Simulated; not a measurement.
All numbers below come from DFT PBE, scalar-relativistic, plane waves, PAW. Settings: cutoff 420 eV, Γ-centred meshes spaced at most about 0.3 Å⁻¹, and about 0.25 Å⁻¹ or finer for metals (2π included), Gaussian smearing. No spin polarisation.

Each guess is relaxed in cell and atoms at zero pressure, on a coarse mesh first where it starts far from rest and then on a converged one. The steps can't lower the symmetry of the start, but it can rise. Energies are static (0 K, no zero-point motion).

Two unrelaxed guesses for P2S:

A.

```cif
data_structure
_symmetry_space_group_name_H-M 'Fm-3m'
_symmetry_Int_Tables_number 225
_cell_length_a 6.2837
_cell_length_b 6.2837
_cell_length_c 6.2837
_cell_angle_alpha 90.000
_cell_angle_beta 90.000
_cell_angle_gamma 90.000
_cell_volume 248.11
loop_
_atom_site_label
_atom_site_type_symbol
_atom_site_symmetry_multiplicity
_atom_site_Wyckoff_symbol
_atom_site_fract_x
_atom_site_fract_y
_atom_site_fract_z
_atom_site_occupancy
P1 P 8 c 0.25000 0.75000 0.75000 1
S1 S 4 a 0.00000 0.00000 0.00000 1
```

B.

```cif
data_structure
_symmetry_space_group_name_H-M 'P4_2/nmc:1'
_symmetry_Int_Tables_number 137
_cell_length_a 4.3933
_cell_length_b 4.3933
_cell_length_c 6.3762
_cell_angle_alpha 90.000
_cell_angle_beta 90.000
_cell_angle_gamma 90.000
_cell_volume 123.07
loop_
_atom_site_label
_atom_site_type_symbol
_atom_site_symmetry_multiplicity
_atom_site_Wyckoff_symbol
_atom_site_fract_x
_atom_site_fract_y
_atom_site_fract_z
_atom_site_occupancy
P1 P 4 d 0.00000 0.50000 0.30177 1
S1 S 2 a 0.00000 0.00000 0.00000 1
```

Question: Do they relax into the same structure? If not, which is lower?

Answer: No. B ends lower, by 0.55 eV/atom. A: Fm-3m at 20.7 Å³/atom → Fm-3m (anti-fluorite type) at 17.4 Å³/atom; B: P4_2/nmc at 20.5 Å³/atom → P4_2/nmc at 17.0 Å³/atom. Counting S atoms around P (those within 1.25 times the shortest such distance or 1.15 times the sum of covalent radii; the shortest distance is added where it is long for a bond), the end of A has P 4 from 2.6 Å and the end of B has P 2. End of A. Conventional cell: a = 5.938 Å. P has 4 S at 2.57 Å and 6 P at 2.97 Å; around S lie 8 P at 2.57 Å. End of B. Conventional cell: a = 3.329 Å, c = 9.199 Å. Around P lie 2 S at 2.46 Å and 4 P at 2.55 Å; around S lie 4 P at 2.46 Å.

Ends held by symmetry can be saddle points. Even the lowest of the cells shown lies +0.48 eV/atom against the elements. Some structure types and database cells were kept out of the candidates from the start, so a known form may be missing.
